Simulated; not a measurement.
The elements of this relaxed trial crystal are hidden behind letters.

```
lattice vectors (Å)
   2.8673    0.0000    0.0000
  -1.4336    2.4831    0.0000
   0.0000    0.0000   15.8385
fractional positions
X 0.3333 0.6667 0.5000
Z 0.3333 0.6667 0.6737
Z 0.3333 0.6667 0.8369
Z 0.3333 0.6667 0.0000
Z 0.3333 0.6667 0.1631
Z 0.3333 0.6667 0.3263
Q 0.0000 0.0000 0.5919
Q 0.0000 0.0000 0.7541
Q 0.0000 0.0000 0.9180
Q 0.0000 0.0000 0.0820
Q 0.0000 0.0000 0.2459
Q 0.0000 0.0000 0.4081
```

The calculation used DFT PBE, scalar-relativistic, plane waves, PAW. Cutoff 420 eV, Γ-centred 18×18×4 mesh (12-atom cell), Gaussian smearing of 0.10 eV, no spin polarisation.

```
Space group                                 : P-6m2 (No. 187)
Conventional cell                           : a = 2.867 Å, c = 15.839 Å
Volume per atom                             : 9.40 Å³
Density                                     : 5.89 g/cm³
Energy over the elements                    : −0.65 eV/atom
Gap on the 18×18×4 mesh of the 12-atom cell : 0 eV (the bands overlap slightly)
```

Energies are uncorrected and count from the elements' standard states at the same level.

Problem. X is a d-block element of period 6, Z is a p-block element of period 3 and Q is a p-block element of period 2. Which elements are they?

Solution. X = Ta, Z = Al, Q = N, so the formula is TaAl5N6. Density times volume gives a mean mass of 5.89 × 9.40/1.6605 = 33.3 u per atom, and this set has 33.3 u. Ta has 6 N at 2.20 Å, 2 Al at 2.75 Å and 6 Ta at 2.87 Å; Al on a site of symmetry 3m is surrounded by 6 N at 2.09–2.10 Å, 1 Al at 2.59 Å and 1 Ta at 2.75 Å; N on its first site has 3 Al at 2.10 Å and 3 Ta at 2.20 Å; 4 more sites not described. Other sets within the hints have nearly the same mass, so mass alone doesn't settle it; this one was computed.

Spin–orbit coupling, which can matter for Ta, is left out. The zero gap may come from the functional, which often closes small gaps, or the cell may be a true semimetal. A structure relaxed within its symmetry needn't be a true minimum. Another cell of TaAl5N6 relaxed alike, in P4/mmm, lies 0.37 eV/atom lower, so this cell isn't the stable form at this level.

Wall-clock times with 12 atoms in the input, where recorded: PBE single point (3 runs), 3.6 to 23 s each; PBE cell relaxation (3 runs), 47 s to 5.1 min each. They ran on one thread of Arm Neoverse V2. Launch command: `dft run input.yaml --threads 1 --pin off --max-ram 2560MiB --backend cpu --events-out ev --progress --plain --runs-dir out`. This isn't a like-for-like benchmark. The hosts were shared, so the times are rough. The program was a development build.
